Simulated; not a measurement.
Computed with an electronic-structure code, DFT PBE, scalar-relativistic, plane waves, PAW. Settings: cutoff 420 eV, Γ-centred meshes spaced at most about 0.3 Å⁻¹, and about 0.25 Å⁻¹ or finer for metals (2π included), Gaussian smearing. No spin polarisation.

Temperature and zero-point effects are left out.

Two relaxed structures of AlGa3Sb2:

A.

```xyz
12
Lattice="-3.5834 6.3700 3.2911 3.5834 -6.3700 3.2911 3.5834 6.3700 -3.2911" Properties=species:S:1:pos:R:3 pbc="T T T"
Al    0.0000    0.0000    1.6456
Al    0.0000    0.0000    4.9367
Ga    1.7136    4.6226    0.0000
Ga   -1.7136    4.6226    3.2911
Ga    1.8698    1.7475    3.2911
Ga    5.2970    1.7475    0.0000
Ga    0.0000    6.3700    1.6456
Ga    3.5834    0.0000    1.6456
Sb    1.4658    1.6795    0.0000
Sb    2.1177    8.0495    0.0000
Sb    2.1177    4.6905    3.2911
Sb    1.4658   -1.6795    3.2911
```

B.

```xyz
6
Lattice="4.2716 0.0000 0.0000 -2.1358 3.6993 0.0000 0.0000 0.0000 10.9619" Properties=species:S:1:pos:R:3 pbc="T T T"
Al    0.0000    2.4662    7.4208
Ga    0.0000    0.0000    2.6963
Ga    2.1358    1.2331    6.3633
Ga    0.0000    2.4662    9.9567
Sb    0.0000    0.0000    0.0164
Sb    2.1358    1.2331    3.6918
```

Question: Which form is favoured at zero pressure, and by what margin per atom?

Answer: B is lower, by 26 meV/atom. A has space group Ibam (No. 72), 25.0 Å³/atom and no gap on its mesh; B has space group P3m1 (No. 156), 28.9 Å³/atom and no gap. Counting Sb atoms around Al and Ga (those within 1.25 times the shortest such distance or 1.15 times the sum of covalent radii, 1.27 where that leaves under three; the shortest distance is added where it exceeds 1.18 times the sum of covalent radii; a slash parts the counts of unlike sites), A has Al 4, Ga 4 from 3.2 Å/1+4 and B has Al 6 from 4.3 Å, Ga 1/3/4. The lower one is the more open, so pressure narrows the difference. Even the lower one lies +0.06 eV/atom against the reference forms of the elements (uncorrected), so neither is stable at this level. In A, Al is surrounded by 4 Sb at 2.77 Å, 4 Ga at 3.04 Å, 2 Al at 3.29 Å and 2 Ga at 3.58 Å; Ga on a site of symmetry m is surrounded by 2 Ga at 2.95 Å, 1 Sb at 2.95 Å, 2 Al at 3.04 Å, 4 Sb at 3.32–3.45 Å and 1 Sb at 3.83 Å; Sb is surrounded by 2 Al at 2.77 Å, 1 Ga at 2.95 Å, 6 Ga at 3.16–3.45 Å and 1 Ga at 3.83 Å; 1 more site not described. In B, Al has 4 Ga at 2.54–2.68 Å; Ga on its first site has 4 Sb at 2.66–2.68 Å and 12 Ga at 4.27–4.45 Å; Sb on its first site is surrounded by 4 Ga at 2.67–2.68 Å; 3 more sites not described. Both come from invented guesses. The lowest form computed isn't among them: it has space group P3m1 (No. 156), 23.6 Å³/atom and lies 17 meV/atom below the best shown.

For metals, differences of a few meV/atom aren't resolved. These runs have no spin–orbit coupling, which can matter for Sb. Cells relaxed within their symmetry can be saddle points. Some types were kept out of the candidates beforehand, so the set may lack a known form.
